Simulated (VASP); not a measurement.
Input of a VASP 6.6.1 run:

INCAR

```
SYSTEM = NiO
ALGO     = Normal         ! electronic algorithm
EDIFF    = 1E-7           ! SCF threshold, eV
ENCUT    = 520            ! plane-wave cutoff, eV
ISIF     = 2              ! what is computed and relaxed
ISMEAR   = -1             ! smearing method
LASPH    = .True.         ! aspherical terms in the spheres
LCHARG   = .False.        ! write CHGCAR
LDAU     = .True.         ! DFT+U
LDAUJ    = 0 0          
LDAUL    = 2 -1           ! shell
LDAUPRINT= 1            
LDAUTYPE = 2            
LDAUU    = 6 0            ! U, eV
LMAXMIX  = 4              ! l up to which the mixer works
LREAL    = .False.        ! projectors in reciprocal space
LWAVE    = .False.        ! write WAVECAR
NELM     = 150            ! most SCF steps
PREC     = Accurate       ! precision mode
SIGMA    = 0.05           ! smearing width, eV
```

The input KPOINTS:

```
k-points
0
Gamma
  7 7 7
  0 0 0
```

POSCAR

```
NiO
1.0
    0.0000000000      2.5046153800      2.5046153800
    2.5046153800      0.0000000000      2.5046153800
    2.5046153800      2.5046153800      0.0000000000
Ni O
2 2
Direct
    0.0000000000      0.0000000000      0.0000000000
    0.5000000000      0.5000000000      0.5000000000
    0.2500000000      0.2500000000      0.2500000000
    0.7500000000      0.7500000000      0.7500000000
```

Potentials or basis: VASP PAW LDA potentials, release 64 (Ni, O).

Command:

```console
$ cat potpaw_LDA.64/Ni/POTCAR potpaw_LDA.64/O/POTCAR > POTCAR
$ mpirun -np 1 vasp_std > vasp.out
```

Problem. Estimate the band gap on the k mesh.

Solution. None (metal or under the smearing width).

Problem. Estimate the pressure.

Solution. -15.6 GPa.

Eigenvalues of the final occupation matrices:
| site | spin | trace | eigenvalues |
| --- | --- | --- | --- |
| site 1 d | 1 | 4.35 | 0.81 0.81 0.81 0.97 0.97 |
| site 1 d | 2 | 4.35 | 0.81 0.81 0.81 0.97 0.97 |
| site 2 d | 1 | 4.35 | 0.81 0.81 0.81 0.97 0.97 |
| site 2 d | 2 | 4.35 | 0.81 0.81 0.81 0.97 0.97 |

Caveat: the run has no spin polarisation; U without spin polarisation on a metal has little footing. Spin polarisation is off, so any magnetic state and its effect on volume and gap are missing.

Time and hardware: the LDA+U single point behind this (4 atoms in its input) took 13 s of wall time on one MPI rank of Intel Xeon Platinum 8375C (Ice Lake). The host was shared with other jobs, which can slow a run.
